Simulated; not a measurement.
# Al: what the functional changes

Aim: hold the geometry of Al and change the functional (LDA, PBEsol, r²SCAN), with LAPW and PAW, to see how pressure and electronic structure move. Some runs scale the volume too.

Program: an electronic-structure code. Level of theory: DFT, scalar-relativistic, functionals as named in each step. These are calculated values, not measurements.

1 further run of the same task is left out (set aside as unsound or not needed).

## (1) The system as given

Symmetry: Pm-3m, No. 221, cubic system. Conventional cell: a = 2.722 Å, b = 2.722 Å, c = 2.722 Å, α = 90.00°, β = 90.00°, γ = 90.00°. Around Al (site symmetry m-3m) lie 6 Al at 2.72 Å.

As a file:

```
CELL_PARAMETERS angstrom
2.72157 0.00000 0.00000
0.00000 2.72157 0.00000
0.00000 0.00000 2.72157
ATOMIC_POSITIONS crystal
Al 0.00000 0.00000 0.00000
```

## (2) LDA, LAPW

File input.yaml:

```yaml
crystal:
  lattice:
    - [2.7215709975, 0.0, 0.0]
    - [0.0, 2.7215709975, 0.0]
    - [0.0, 0.0, 2.7215709975]
  atoms:
    - { symbol: Al, position: [0.0, 0.0, 0.0] }
kpoints:
  mp_grid: { grid: [15, 15, 15] }
  band_path:
    path:
      - [0.0, 0.0, 0.0]
      - [0.0, 0.5, 0.0]
      - [0.5, 0.5, 0.0]
      - [0.0, 0.0, 0.0]
      - [0.5, 0.5, 0.5]
      - [0.0, 0.5, 0.0]
      - [0.5, 0.5, 0.5]
      - [0.5, 0.5, 0.0]
    npoints: 5
scf:
  occupations: { method: fermi_dirac, width: 0.05 }
hamiltonian:
  xc: lda
  pseudopotentials: { kind: all_electron, lapw: { basis_error: 0.0005 } }
output:
  forces: true
  stress: true
  eigenvalues: true
```

What it wrote, shortened:

```text
LAPW: plane waves up to 6.709 Å⁻¹, error target 5.0e-4 eV per atom; small_component_spin mean_spin; Al in spheres of 1.361 Å, 11 of its electrons in bands, Dirac shells []
[...]
Pseudopotentials: kind: all_electron
Pseudopotential: Al, LAPW, valence charge 11, Koelling and Harmon's equation, gaussian nucleus
Functional definition: SPW92
[...]
Crystal: 1 atoms, lattice volume = 20.159 Å³
Basis set: ecut = 171.48450460646978 eV, 93 PW (Γ), exchange–correlation at level 2
Bands: 10, of which v1, the nominal top of the filled ones, is band 6 counted from 1 (5 counted from 0)
Symmetry: 48 space group operations
Space group: Pm-3m (ITA 221), of the structure as read, at distance tolerance 2.7e-5 Å
k-points: 120 of 3375
[...]
SCF iter   1: F=—  HF=-6582.589505 eV  |F-HF|=—  |Δ(HF+E_count)|=         —  Δρ=8.04e-3  dr2=6.55e-3  ethr=5.94e-5  ⟨swp⟩=3.4  Hψ=9363  notcnv=0
[...]
SCF iter   5: F=-6582.579789 eV  HF=-6582.579789 eV  |F-HF|=1.19e-10  |Δ(HF+E_count)|=   1.65e-8  Δρ=1.11e-6  dr2=1.33e-10  ethr=1.83e-8  ⟨swp⟩=2.0  Hψ=3193  notcnv=0
[...]
NSCF: frozen V_eff on 36 k-points
SCF converged after 5 iterations
Free energy (F): -6582.579789 eV
[...]
E sigma→0 (E₀):  -6582.578433 eV
Entropy (-TS):   -0.002711 eV (-2.711 meV/atom)
Fermi energy:    6.933550 eV
[...]
--- Forces (eV/Å), atoms counted from 1 ---
  atom   1  Al    -0.00000000     0.00000000    -0.00000000
[...]
--- Stress (GPa, compression-positive) ---
       -2.478290      -0.000000       0.000000
       -0.000000      -2.478290       0.000000
        0.000000       0.000000      -2.478290
  P = ⅓ Tr σ = -2.4783 GPa (-24.783 kbar)
--- Band table (eV; the first three rows and the last of 120) ---
  k-point 0: bands = ["-95.4061", "-57.5963", "-57.5963", "-57.5963", "-2.5662", "14.9735", "14.9735", "15.9944", "15.9944", "15.9944"]
[...]
```

Wall time 3.7 s (1 thread, shared host).

Read from it: pressure -2.48 GPa; no gap.

## (3) LDA, PAW

Changes to input.yaml since step 2:

```diff
@@ -24,3 +24,3 @@
   xc: lda
-  pseudopotentials: { kind: all_electron, lapw: { basis_error: 0.0005 } }
+  pseudopotentials: { kind: paw }
 output:
@@ -29 +29,2 @@
   eigenvalues: true
+  efg: { contact_densities: true }
```

What it wrote, shortened:

```text
[...]
Pseudopotentials: kind: paw
Pseudopotential: Al, paw, valence charge 3, recommended cutoff 420 eV (normal)
[... 1 set-up line as earlier in the session ...]
[...]
Crystal: 1 atoms, lattice volume = 20.159 Å³
Basis set: ecut = 420 eV, 389 PW (Γ)
Bands: 6, of which v1, the nominal top of the filled ones, is band 2 counted from 1 (1 counted from 0)
[... 2 set-up lines as earlier in the session ...]
k-points: 120 of 3375
[...]
SCF iter   1: F=—  HF=-512.488096 eV  |F-HF|=—  |Δ(HF+E_count)|=         —  Δρ=1.81e-3  dr2=4.47e-4  ethr=1.77e-3  ⟨swp⟩=5.3  Hψ=6669  notcnv=0
[...]
SCF iter   6: F=-512.488153 eV  HF=-512.488153 eV  |F-HF|=0.00e0  |Δ(HF+E_count)|=  9.55e-12  Δρ=4.84e-8  dr2=3.06e-13  ethr=1.00e-12  ⟨swp⟩=1.6  Hψ=2170  notcnv=0
[...]
NSCF: frozen V_eff on 36 k-points
SCF converged after 6 iterations
Free energy (F): -512.488153 eV
[...]
E sigma→0 (E₀):  -512.486788 eV
Entropy (-TS):   -0.002729 eV (-2.729 meV/atom)
Fermi energy:    5.389303 eV
[...]
--- Forces (eV/Å), atoms counted from 1 ---
  atom   1  Al     0.00000000    -0.00000000    -0.00000000
[...]
--- Stress (GPa, compression-positive) ---
       -2.463549      -0.000000       0.000000
       -0.000000      -2.463549      -0.000000
        0.000000       0.000000      -2.463549
  P = ⅓ Tr σ = -2.4635 GPa (-24.635 kbar)
--- PAW observables at the nuclei: V_zz in 10²¹ V/m², potentials from the cell's mean, atoms counted from 1 ---
  atom   1  Al V_zz =    -0.000000   η = 0.0000   by run symmetry: forbidden
            electrostatic potential = -1227.446830 V   contact ρ = 9990.069755 e/Å³
--- Band table (eV; the first three rows and the last of 120) ---
  k-point 0: bands = ["-4.1081", "13.3615", "13.3615", "14.4567", "14.4567", "14.4567"]
[...]
```

Wall time 1.7 s (1 thread, shared host).

Read from it: pressure -2.46 GPa; no gap.

## (4) LDA, LAPW, volume × 0.96

File input.yaml:

```yaml
crystal:
  lattice:
    - [2.684788502, 0.0, 0.0]
    - [0.0, 2.684788502, 0.0]
    - [0.0, 0.0, 2.684788502]
  atoms:
    - { symbol: Al, position: [0.0, 0.0, 0.0] }
kpoints:
  mp_grid: { grid: [15, 15, 15] }
scf:
  occupations: { method: fermi_dirac, width: 0.05 }
hamiltonian:
  xc: lda
  pseudopotentials: { kind: all_electron, lapw: { basis_error: 0.0005 } }
output:
  forces: true
  stress: true
  eigenvalues: true
```

What it wrote, shortened:

```text
LAPW: plane waves up to 6.849 Å⁻¹, error target 5.0e-4 eV per atom; small_component_spin mean_spin; Al in spheres of 1.342 Å, 11 of its electrons in bands, Dirac shells []
[...]
[... 3 set-up lines as earlier in the session ...]
[...]
Crystal: 1 atoms, lattice volume = 19.352 Å³
Basis set: ecut = 178.70989013249937 eV, 93 PW (Γ), exchange–correlation at level 2
Bands: 10, of which v1, the nominal top of the filled ones, is band 6 counted from 1 (5 counted from 0)
[... 2 set-up lines as earlier in the session ...]
k-points: 120 of 3375
[...]
SCF iter   1: F=—  HF=-6582.596099 eV  |F-HF|=—  |Δ(HF+E_count)|=         —  Δρ=8.32e-3  dr2=6.48e-3  ethr=5.88e-5  ⟨swp⟩=3.4  Hψ=9363  notcnv=0
[...]
SCF iter   5: F=-6582.586696 eV  HF=-6582.586696 eV  |F-HF|=1.06e-10  |Δ(HF+E_count)|=   2.04e-8  Δρ=1.16e-6  dr2=1.36e-10  ethr=1.72e-8  ⟨swp⟩=2.0  Hψ=3160  notcnv=0
[...]
SCF converged after 5 iterations
Free energy (F): -6582.586696 eV
[...]
E sigma→0 (E₀):  -6582.585335 eV
Entropy (-TS):   -0.002722 eV (-2.722 meV/atom)
Fermi energy:    7.352782 eV
[...]
--- Forces (eV/Å), atoms counted from 1 ---
  atom   1  Al    -0.00000000     0.00000000     0.00000000
[...]
--- Stress (GPa, compression-positive) ---
       -0.176003      -0.000000       0.000000
       -0.000000      -0.176003       0.000000
        0.000000       0.000000      -0.176003
  P = ⅓ Tr σ = -0.1760 GPa (-1.760 kbar)
--- Band table (eV; the first three rows and the last of 120) ---
  k-point 0: bands = ["-94.9262", "-57.1133", "-57.1133", "-57.1133", "-2.3839", "15.4896", "15.4896", "16.7185", "16.7185", "16.7185"]
[...]
```

It took 3.3 s on 1 thread, shared host.

In short: pressure -0.18 GPa; no gap.

## (5) LDA, PAW, volume × 0.96

Changes to input.yaml since step 4:

```diff
@@ -13,3 +13,3 @@
   xc: lda
-  pseudopotentials: { kind: all_electron, lapw: { basis_error: 0.0005 } }
+  pseudopotentials: { kind: paw }
 output:
@@ -18 +18,2 @@
   eigenvalues: true
+  efg: { contact_densities: true }
```

What it wrote, shortened:

```text
[...]
[... 3 set-up lines as earlier in the session ...]
[...]
Crystal: 1 atoms, lattice volume = 19.352 Å³
Basis set: ecut = 420 eV, 389 PW (Γ)
Bands: 6, of which v1, the nominal top of the filled ones, is band 2 counted from 1 (1 counted from 0)
[... 2 set-up lines as earlier in the session ...]
k-points: 120 of 3375
[...]
SCF iter   1: F=—  HF=-512.494912 eV  |F-HF|=—  |Δ(HF+E_count)|=         —  Δρ=1.78e-3  dr2=4.13e-4  ethr=1.77e-3  ⟨swp⟩=5.2  Hψ=6652  notcnv=0
[...]
SCF iter   6: F=-512.494943 eV  HF=-512.494943 eV  |F-HF|=2.27e-13  |Δ(HF+E_count)|=  5.00e-12  Δρ=1.72e-8  dr2=7.56e-14  ethr=1.00e-12  ⟨swp⟩=1.6  Hψ=2179  notcnv=0
[...]
SCF converged after 6 iterations
Free energy (F): -512.494943 eV
[...]
E sigma→0 (E₀):  -512.493572 eV
Entropy (-TS):   -0.002742 eV (-2.742 meV/atom)
Fermi energy:    5.746218 eV
[...]
--- Forces (eV/Å), atoms counted from 1 ---
  atom   1  Al     0.00000000     0.00000000    -0.00000000
[...]
--- Stress (GPa, compression-positive) ---
       -0.151362       0.000000       0.000000
        0.000000      -0.151362       0.000000
        0.000000       0.000000      -0.151362
  P = ⅓ Tr σ = -0.1514 GPa (-1.514 kbar)
--- PAW observables at the nuclei: V_zz in 10²¹ V/m², potentials from the cell's mean, atoms counted from 1 ---
  atom   1  Al V_zz =    -0.000000   η = 0.0000   by run symmetry: forbidden
            electrostatic potential = -1227.997629 V   contact ρ = 9989.865080 e/Å³
--- Band table (eV; the first three rows and the last of 120) ---
  k-point 0: bands = ["-3.9880", "13.8115", "13.8115", "15.1192", "15.1192", "15.1192"]
[...]
```

It took 1.3 s on 1 thread, shared host.

Result: pressure -0.15 GPa; no gap.

## (6) PBEsol, LAPW

File input.yaml:

```yaml
crystal:
  lattice:
    - [2.7215709975, 0.0, 0.0]
    - [0.0, 2.7215709975, 0.0]
    - [0.0, 0.0, 2.7215709975]
  atoms:
    - { symbol: Al, position: [0.0, 0.0, 0.0] }
kpoints:
  mp_grid: { grid: [15, 15, 15] }
  band_path:
    path:
      - [0.0, 0.0, 0.0]
      - [0.0, 0.5, 0.0]
      - [0.5, 0.5, 0.0]
      - [0.0, 0.0, 0.0]
      - [0.5, 0.5, 0.5]
      - [0.0, 0.5, 0.0]
      - [0.5, 0.5, 0.5]
      - [0.5, 0.5, 0.0]
    npoints: 5
scf:
  occupations: { method: fermi_dirac, width: 0.05 }
hamiltonian:
  xc: pbesol
  pseudopotentials: { kind: all_electron, lapw: { basis_error: 0.0005 } }
output:
  forces: true
  stress: true
  eigenvalues: true
```

What it wrote, shortened:

```text
LAPW: plane waves up to 6.699 Å⁻¹, error target 5.0e-4 eV per atom; small_component_spin mean_spin; Al in spheres of 1.361 Å, 11 of its electrons in bands, Dirac shells []
[...]
[... 2 set-up lines as earlier in the session ...]
Functional definition: PBEsol
[...]
Crystal: 1 atoms, lattice volume = 20.159 Å³
Basis set: ecut = 170.96476372888887 eV, 93 PW (Γ), exchange–correlation at level 2
Bands: 10, of which v1, the nominal top of the filled ones, is band 6 counted from 1 (5 counted from 0)
[... 2 set-up lines as earlier in the session ...]
k-points: 120 of 3375
[...]
SCF iter   1: F=—  HF=-6594.189373 eV  |F-HF|=—  |Δ(HF+E_count)|=         —  Δρ=8.13e-3  dr2=7.29e-3  ethr=6.61e-5  ⟨swp⟩=3.4  Hψ=9339  notcnv=0
[...]
the search or the solves at the SCF's close seem to have found levels that the self-consistency loop had missed (the run counts 1). By its estimate they hold under 1e-12 electrons; where the run keeps them, the occupations were computed again with them
NSCF: frozen V_eff on 36 k-points
SCF converged after 5 iterations
Free energy (F): -6594.179508 eV
[...]
E sigma→0 (E₀):  -6594.178119 eV
Entropy (-TS):   -0.002778 eV (-2.778 meV/atom)
Fermi energy:    7.059515 eV
[...]
--- Forces (eV/Å), atoms counted from 1 ---
  atom   1  Al     0.00000000     0.00000000     0.00000000
[...]
--- Stress (GPa, compression-positive) ---
       -1.332218      -0.000000       0.000000
       -0.000000      -1.332218       0.000000
        0.000000       0.000000      -1.332218
  P = ⅓ Tr σ = -1.3322 GPa (-13.322 kbar)
--- Band table (eV; the first three rows and the last of 120) ---
  k-point 0: bands = ["-95.7414", "-57.4098", "-57.4098", "-57.4098", "-2.4590", "15.0918", "15.0918", "16.1950", "16.1950", "16.1950"]
[...]
```

It took 4 s on 1 thread, shared host.

Read from it: pressure -1.33 GPa; no gap.

## (7) PBEsol, PAW

Changes to input.yaml since step 6:

```diff
@@ -24,3 +24,3 @@
   xc: pbesol
-  pseudopotentials: { kind: all_electron, lapw: { basis_error: 0.0005 } }
+  pseudopotentials: { kind: paw }
 output:
@@ -29 +29,2 @@
   eigenvalues: true
+  efg: { contact_densities: true }
```

What it wrote, shortened:

```text
[...]
[... 3 set-up lines as earlier in the session ...]
[...]
Crystal: 1 atoms, lattice volume = 20.159 Å³
Basis set: ecut = 420 eV, 389 PW (Γ), exchange–correlation on 40×40×40 points (8 copies of the dense FFT grid, shifted against one another)
Bands: 6, of which v1, the nominal top of the filled ones, is band 2 counted from 1 (1 counted from 0)
[... 2 set-up lines as earlier in the session ...]
k-points: 120 of 3375
[...]
SCF iter   1: F=—  HF=-524.148571 eV  |F-HF|=—  |Δ(HF+E_count)|=         —  Δρ=2.31e-3  dr2=1.63e-3  ethr=1.77e-3  ⟨swp⟩=5.1  Hψ=6572  notcnv=0
[...]
SCF iter   6: F=-524.148090 eV  HF=-524.148090 eV  |F-HF|=1.14e-13  |Δ(HF+E_count)|=  2.52e-10  Δρ=1.38e-7  dr2=4.52e-12  ethr=4.27e-11  ⟨swp⟩=1.9  Hψ=2371  notcnv=0
[...]
NSCF: frozen V_eff on 36 k-points
SCF converged after 6 iterations
Free energy (F): -524.148090 eV
[...]
E sigma→0 (E₀):  -524.146693 eV
Entropy (-TS):   -0.002793 eV (-2.793 meV/atom)
Fermi energy:    5.518894 eV
[...]
--- Forces (eV/Å), atoms counted from 1 ---
  atom   1  Al     0.00000000    -0.00000000     0.00000000
[...]
--- Stress (GPa, compression-positive) ---
       -1.315503      -0.000000       0.000000
       -0.000000      -1.315503      -0.000000
        0.000000       0.000000      -1.315503
  P = ⅓ Tr σ = -1.3155 GPa (-13.155 kbar)
--- PAW observables at the nuclei: V_zz in 10²¹ V/m², potentials from the cell's mean, atoms counted from 1 ---
  atom   1  Al V_zz =    +0.000000   η = 0.0000   by run symmetry: forbidden
            electrostatic potential = -1227.117999 V   contact ρ = 10047.886333 e/Å³
--- Band table (eV; the first three rows and the last of 120) ---
  k-point 0: bands = ["-3.9958", "13.4984", "13.4984", "14.6564", "14.6564", "14.6564"]
[...]
```

Run time: 1.8 s. Hardware: 1 thread, shared host.

Read from it: pressure -1.32 GPa; no gap.

## (8) PBEsol, LAPW, volume × 0.96

File input.yaml:

```yaml
crystal:
  lattice:
    - [2.684788502, 0.0, 0.0]
    - [0.0, 2.684788502, 0.0]
    - [0.0, 0.0, 2.684788502]
  atoms:
    - { symbol: Al, position: [0.0, 0.0, 0.0] }
kpoints:
  mp_grid: { grid: [15, 15, 15] }
scf:
  occupations: { method: fermi_dirac, width: 0.05 }
hamiltonian:
  xc: pbesol
  pseudopotentials: { kind: all_electron, lapw: { basis_error: 0.0005 } }
output:
  forces: true
  stress: true
  eigenvalues: true
```

What it wrote, shortened:

```text
LAPW: plane waves up to 6.839 Å⁻¹, error target 5.0e-4 eV per atom; small_component_spin mean_spin; Al in spheres of 1.342 Å, 11 of its electrons in bands, Dirac shells []
[...]
[... 3 set-up lines as earlier in the session ...]
[...]
Crystal: 1 atoms, lattice volume = 19.352 Å³
Basis set: ecut = 178.18164089485276 eV, 93 PW (Γ), exchange–correlation at level 2
Bands: 10, of which v1, the nominal top of the filled ones, is band 6 counted from 1 (5 counted from 0)
[... 2 set-up lines as earlier in the session ...]
k-points: 120 of 3375
[...]
SCF iter   1: F=—  HF=-6594.189789 eV  |F-HF|=—  |Δ(HF+E_count)|=         —  Δρ=8.37e-3  dr2=7.08e-3  ethr=6.42e-5  ⟨swp⟩=3.4  Hψ=9351  notcnv=0
[...]
the basis was enlarged: its passes take 168.1 KiB over the memory plan, 1 of 1 planned eigensolver slots
SCF iter   5: F=-6594.180231 eV  HF=-6594.180231 eV  |F-HF|=8.33e-10  |Δ(HF+E_count)|=   5.48e-7  Δρ=2.32e-6  dr2=4.40e-10  ethr=2.15e-8  ⟨swp⟩=2.0  Hψ=3149  notcnv=0
[...]
SCF converged after 5 iterations
Free energy (F): -6594.180231 eV
[...]
E sigma→0 (E₀):  -6594.178839 eV
Entropy (-TS):   -0.002785 eV (-2.785 meV/atom)
Fermi energy:    7.482739 eV
[...]
--- Forces (eV/Å), atoms counted from 1 ---
  atom   1  Al     0.00000000    -0.00000000    -0.00000000
[...]
--- Stress (GPa, compression-positive) ---
        1.138115      -0.000000       0.000000
       -0.000000       1.138115       0.000000
        0.000000       0.000000       1.138115
  P = ⅓ Tr σ = 1.1381 GPa (11.381 kbar)
--- Band table (eV; the first three rows and the last of 120) ---
  k-point 0: bands = ["-95.2562", "-56.9216", "-56.9216", "-56.9216", "-2.2763", "15.6135", "15.6135", "16.9214", "16.9214", "16.9214"]
[...]
```

Wall time 3.4 s (1 thread, shared host).

This run gives: pressure 1.14 GPa; no gap.

## (9) PBEsol, PAW, volume × 0.96

Changes to input.yaml since step 8:

```diff
@@ -13,3 +13,3 @@
   xc: pbesol
-  pseudopotentials: { kind: all_electron, lapw: { basis_error: 0.0005 } }
+  pseudopotentials: { kind: paw }
 output:
@@ -18 +18,2 @@
   eigenvalues: true
+  efg: { contact_densities: true }
```

What it wrote, shortened:

```text
[...]
[... 3 set-up lines as earlier in the session ...]
[...]
Crystal: 1 atoms, lattice volume = 19.352 Å³
Basis set: ecut = 420 eV, 389 PW (Γ), exchange–correlation on 36×36×36 points (8 copies of the dense FFT grid, shifted against one another)
Bands: 6, of which v1, the nominal top of the filled ones, is band 2 counted from 1 (1 counted from 0)
[... 2 set-up lines as earlier in the session ...]
k-points: 120 of 3375
[...]
SCF iter   1: F=—  HF=-524.149218 eV  |F-HF|=—  |Δ(HF+E_count)|=         —  Δρ=2.20e-3  dr2=1.38e-3  ethr=1.77e-3  ⟨swp⟩=4.9  Hψ=6549  notcnv=0
[...]
SCF iter   6: F=-524.148692 eV  HF=-524.148692 eV  |F-HF|=5.68e-13  |Δ(HF+E_count)|=  1.61e-10  Δρ=9.67e-8  dr2=2.43e-12  ethr=2.52e-11  ⟨swp⟩=1.9  Hψ=2377  notcnv=0
[...]
SCF converged after 6 iterations
Free energy (F): -524.148692 eV
[...]
E sigma→0 (E₀):  -524.147291 eV
Entropy (-TS):   -0.002801 eV (-2.801 meV/atom)
Fermi energy:    5.879902 eV
[...]
--- Forces (eV/Å), atoms counted from 1 ---
  atom   1  Al    -0.00000000    -0.00000000    -0.00000000
[...]
--- Stress (GPa, compression-positive) ---
        1.163684      -0.000000       0.000000
        0.000000       1.163684       0.000000
        0.000000       0.000000       1.163684
  P = ⅓ Tr σ = 1.1637 GPa (11.637 kbar)
--- PAW observables at the nuclei: V_zz in 10²¹ V/m², potentials from the cell's mean, atoms counted from 1 ---
  atom   1  Al V_zz =    -0.000000   η = 0.0000   by run symmetry: forbidden
            electrostatic potential = -1227.674267 V   contact ρ = 10047.721491 e/Å³
--- Band table (eV; the first three rows and the last of 120) ---
  k-point 0: bands = ["-3.8751", "13.9543", "13.9543", "15.3211", "15.3211", "15.3211"]
[...]
```

Run time: 1.3 s. Hardware: 1 thread, shared host.

In short: pressure 1.16 GPa; no gap.

## (10) r²SCAN, LAPW

File input.yaml:

```yaml
crystal:
  lattice:
    - [2.7215709975, 0.0, 0.0]
    - [0.0, 2.7215709975, 0.0]
    - [0.0, 0.0, 2.7215709975]
  atoms:
    - { symbol: Al, position: [0.0, 0.0, 0.0] }
kpoints:
  mp_grid: { grid: [15, 15, 15] }
  band_path:
    path:
      - [0.0, 0.0, 0.0]
      - [0.0, 0.5, 0.0]
      - [0.5, 0.5, 0.0]
      - [0.0, 0.0, 0.0]
      - [0.5, 0.5, 0.5]
      - [0.0, 0.5, 0.0]
      - [0.5, 0.5, 0.5]
      - [0.5, 0.5, 0.0]
    npoints: 5
scf:
  occupations: { method: fermi_dirac, width: 0.05 }
hamiltonian:
  xc: r2scan
  pseudopotentials: { kind: all_electron, lapw: { basis_error: 0.0005 } }
output:
  forces: true
  stress: true
  eigenvalues: true
```

What it wrote, shortened:

```text
LAPW: plane waves up to 6.696 Å⁻¹, error target 5.0e-4 eV per atom; small_component_spin mean_spin; Al in spheres of 1.361 Å, 11 of its electrons in bands, Dirac shells []
[...]
[... 2 set-up lines as earlier in the session ...]
Functional definition: r2SCAN
[...]
Crystal: 1 atoms, lattice volume = 20.159 Å³
Basis set: ecut = 170.80259193161396 eV, 93 PW (Γ), exchange–correlation at level 3
Bands: 10, of which v1, the nominal top of the filled ones, is band 6 counted from 1 (5 counted from 0)
[... 2 set-up lines as earlier in the session ...]
k-points: 120 of 3375
[...]
SCF iter   1: F=—  HF=-6610.054466 eV  |F-HF|=—  |Δ(HF+E_count)|=         —  Δρ=8.64e-3  dr2=8.69e-3  dr2_τ=1.60e-3  ethr=7.89e-5  ⟨swp⟩=3.3  Hψ=9325  notcnv=0
[...]
the basis was enlarged: its passes take 1.3 MiB over the memory plan, 1 of 1 planned eigensolver slots
SCF iter   5: F=-6610.101205 eV  HF=-6610.101204 eV  |F-HF|=1.13e-6  |Δ(HF+E_count)|=   5.36e-6  Δρ=6.74e-6  dr2=5.19e-9  dr2_τ=5.70e-9  ethr=1.63e-9  ⟨swp⟩=3.0  Hψ=3306  notcnv=0
[...]
NSCF: frozen V_eff on 36 k-points
SCF converged after 5 iterations
Free energy (F): -6610.101205 eV
[...]
E sigma→0 (E₀):  -6610.099953 eV
Entropy (-TS):   -0.002502 eV (-2.502 meV/atom)
Fermi energy:    7.097136 eV
[...]
--- Forces (eV/Å), atoms counted from 1 ---
  atom   1  Al     0.00000000     0.00000000     0.00000000
[...]
--- Stress (GPa, compression-positive) ---
       -0.845577      -0.000000       0.000000
       -0.000000      -0.845577       0.000000
        0.000000       0.000000      -0.845577
  P = ⅓ Tr σ = -0.8456 GPa (-8.456 kbar)
--- Band table (eV; the first three rows and the last of 120) ---
  k-point 0: bands = ["-99.6299", "-59.3060", "-59.3060", "-59.3060", "-3.0079", "15.5913", "15.5913", "16.9225", "16.9225", "16.9225"]
[...]
```

Wall time 4.7 s (1 thread, shared host).

In short: pressure -0.85 GPa; no gap.

(Continued in part 2 of 2.)
